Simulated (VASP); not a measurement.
# Settings for C: elastic tensor from stress against strain

C, Fd-3m (no. 227), 2 atoms in the cell. LDA, elastic tensor from stress against strain; PAW potentials C (LDA set). VASP 6.6.1.

Wanted: bulk modulus within 1.5 %; shear modulus within 3 %; lowest eigenvalue of the elastic tensor within 5 %.

Geometry: relaxed with this functional.

The series start from Plane-wave cutoff (eV): 600; k mesh: 12x12x12; Strain step: 0.005; SCF threshold (eV): 1e-7; Ions under strain: relaxed at each strain. Each series keeps the choices made before it, and each single choice may use up half of a tolerance. Times cover all steps of a run.

## Plane-wave cutoff (eV)

| Plane-wave cutoff (eV) | Bulk modulus (GPa) | Shear modulus (GPa) | Lowest eigenvalue of the elastic tensor (GPa) | Time (s) |
|---|---|---|---|---|
| 400 | 470.9 | 544.5 | 595 | 13 |
| 460 | 470.6 | 543.4 | 593.6 | 18 |
| 520 | 470.2 | 543.6 | 593.6 | 20 |
| 600 | 468.4 | 543.6 | 593.3 | 36 |
| 720 (reference) | 468 | 543.7 | 593.3 | 31 |

Chosen: 400, the loosest value from which every tighter one stays within half of the tolerance.

## k mesh

| k mesh | Bulk modulus (GPa) | Shear modulus (GPa) | Lowest eigenvalue of the elastic tensor (GPa) | Time (s) |
|---|---|---|---|---|
| 6x6x6 | 471.7 | 544.4 | 592.6 | 4.0 |
| 8x8x8 | 467.2 | 541 | 591 | 5.7 |
| 10x10x10 | 475.3 | 548 | 600.2 | 8.2 |
| 12x12x12 | 470.9 | 544.5 | 595 | 13 |
| 14x14x14 | 472.9 | 545.7 | 597 | 16 |
| 18x18x18 (reference) | 471.5 | 544.9 | 595.7 | 29 |

Chosen: 12x12x12.

## Strain step

| Strain step | Bulk modulus (GPa) | Shear modulus (GPa) | Lowest eigenvalue of the elastic tensor (GPa) | Time (s) |
|---|---|---|---|---|
| 0.005 | 470.9 | 544.5 | 595 | 13 |
| 0.0025 | 466.8 | 540.5 | 590 | 11 |
| 0.01 | 472 | 545.7 | 596.8 | 11 |
| 0.02 | 472.1 | 545 | 596.4 | 12 |
| 0.04 | 473.7 | 545 | 596.9 | 12 |

Chosen: 0.005; no other choice that stays within half of the tolerance saves 30 % of the time.

## SCF threshold (eV)

| SCF threshold (eV) | Bulk modulus (GPa) | Shear modulus (GPa) | Lowest eigenvalue of the elastic tensor (GPa) | Time (s) |
|---|---|---|---|---|
| 0.001 | 471.3 | 533.3 | 574.6 | 8.0 |
| 0.0001 | 470.9 | 533.6 | 575.4 | 8.7 |
| 1e-5 | 470.9 | 535.1 | 578.1 | 8.9 |
| 1e-7 (reference) | 470.9 | 544.5 | 595 | 13 |

Chosen: 1e-7; the next looser run is off by more than half of the tolerance, so convergence isn't shown beyond this value.

## Ions under strain

| Ions under strain | Bulk modulus (GPa) | Shear modulus (GPa) | Lowest eigenvalue of the elastic tensor (GPa) | Time (s) |
|---|---|---|---|---|
| relaxed at each strain | 470.9 | 544.5 | 595 | 13 |
| clamped | 470.9 | 548.4 | 602.3 | 8.3 |

Chosen: clamped, the fastest of those that stay within half of the tolerance.

## All choices together

| Input | Bulk modulus (GPa) | Shear modulus (GPa) | Lowest eigenvalue of the elastic tensor (GPa) | Time (s) |
|---|---|---|---|---|
| program defaults, k mesh 8x8x8 (naive) | 467.5 | 538.6 | 591.6 | 13 |
| chosen settings | 470.9 | 548.4 | 602.3 | 8.3 |
| reference settings throughout | 467.9 | 543.7 | 593.2 | 84 |

The chosen settings stay within the tolerance of the reference run, but the reference itself isn't shown to be converged in: SCF threshold (eV).

## The input

INCAR:
```
SYSTEM = C
PREC = Accurate
ENCUT = 400
EDIFF = 1E-7
ISMEAR = 0
SIGMA = 0.02
LREAL = .False.
LASPH = .True.
ALGO = Normal
NELM = 120
LWAVE = .False.
LCHARG = .False.
GGA = CA
ISIF = 2
KPAR = 4
IBRION = -1
NSW = 0
```

KPOINTS:
```
Automatic mesh
0
Gamma
  12 12 12
  0 0 0
```

POSCAR.step1:
```
C
 1.0000000000000000
     0.0000000000000000    1.7666812716740945    1.7666812716740945
     1.7578478653157241    0.0000000000000000    1.7666812716740945
     1.7578478653157241    1.7666812716740945    0.0000000000000000
 C
   2
Direct
  0.7499999999999999  0.7500000000000000  0.7500000000000000
  0.4999999999999999  0.5000000000000000  0.4999999999999999
```

POSCAR.step2:
```
C
 1.0000000000000000
     0.0000000000000000    1.7666812716740945    1.7666812716740945
     1.7755146780324649    0.0000000000000000    1.7666812716740945
     1.7755146780324649    1.7666812716740945    0.0000000000000000
 C
   2
Direct
  0.7500000000000000  0.7500000000000000  0.7499999999999998
  0.5000000000000001  0.5000000000000001  0.4999999999999998
```

POSCAR.step3:
```
C
 1.0000000000000000
     0.0000000000000000    1.7622645684949092    1.7622645684949092
     1.7666812716740945   -0.0044167031791852    1.7666812716740945
     1.7666812716740945    1.7666812716740945   -0.0044167031791852
 C
   2
Direct
  0.7500000000000002  0.7499999999999996  0.7499999999999999
  0.5000000000000002  0.4999999999999998  0.4999999999999998
```

POSCAR.step4:
```
C
 1.0000000000000000
     0.0000000000000000    1.7710979748532798    1.7710979748532798
     1.7666812716740945    0.0044167031791852    1.7666812716740945
     1.7666812716740945    1.7666812716740945    0.0044167031791852
 C
   2
Direct
  0.7500000000000000  0.7500000000000001  0.7499999999999994
  0.5000000000000001  0.4999999999999999  0.4999999999999998
```

Commands (each step's output is kept before the next begins):
```
cat potpaw_LDA.64/C/POTCAR > POTCAR
cp POSCAR.step1 POSCAR
mpirun -np 4 vasp_std > vasp.out
rm WAVECAR CHG
cp POSCAR.step2 POSCAR
mpirun -np 4 vasp_std > vasp.out
rm WAVECAR CHG
cp POSCAR.step3 POSCAR
mpirun -np 4 vasp_std > vasp.out
rm WAVECAR CHG
cp POSCAR.step4 POSCAR
mpirun -np 4 vasp_std > vasp.out
```

The naive input happens to agree within the tolerance here, in 13 s.

Limits: the cell was relaxed beforehand at a higher cutoff and on a dense mesh; whether these settings would do for relaxing it wasn't tried.

The chosen input took VASP 6.6.1 8.3 s on 4 cores (AMD EPYC 9R45 (Zen 5)), a shared host.

## An input that fails: stress not computed (ISIF 0)

It runs to its end, but its output holds no elastic tensor.

Changes against the starting input:
```
(all steps)
- ISIF = 2
+ ISIF = 0
```
